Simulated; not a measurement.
# Formation energy of ZrAs (antiNiAs structure)

The computed numbers are results of PBE, scalar-relativistic (no spin polarisation) in a plane-wave PAW code at 420 eV, Γ-centred 10×10×6 mesh, 0.05 eV Gaussian smearing. The datasets are the program's generated set soft_2.

The cell came from substitution into a structure type; whether the compound takes it is for experiment to say.

Symmetry: P6_3/mmc, No. 194, hexagonal system. Conventional cell: a = 3.765 Å, b = 3.765 Å, c = 6.696 Å, α = 90.00°, β = 90.00°, γ = 120.00°. Around Zr (site symmetry -6m2) lie 6 As at 2.74 Å. Around As (site symmetry -3m) lie 6 Zr at 2.74 Å. (Shells end 15 % past the nearest neighbour.)

The elements were computed in their standard states with the same datasets, cutoff and functional. Absolute energies hang on the potentials; compare differences alone.

Energy of the relaxed cell (4 atoms, smearing extrapolated to zero): -18083.974 eV. Elements, in eV/atom: Zr -4183.837, As -4856.136.

Task: What is the formation energy?

Result: [-18083.974 − (2 × -4183.837 + 2 × -4856.136)] / 4 = -1.01 eV/atom, or -97 kJ per mole of atoms.

The value is for 0 K, without zero-point energy. A negative value shows stability against the elements alone, not against other compounds or structures.

A formal count (Zr⁴⁺, As³⁻) leaves 1 electron a formula unit beyond the anions' closed shells. It goes into the bands above the anion p states, which fits the metal found.

The PBE single point behind this (4 atoms in its input) took 32 s of wall time on 2 threads of Arm Neoverse V2, with a peak memory of 0.54 GiB. Launch command: `dft run input.yaml --threads 2 --pin off --max-ram 2662MiB --backend cpu --events-out ev --progress --plain --runs-dir out`. The host was shared, and the program was a development build.
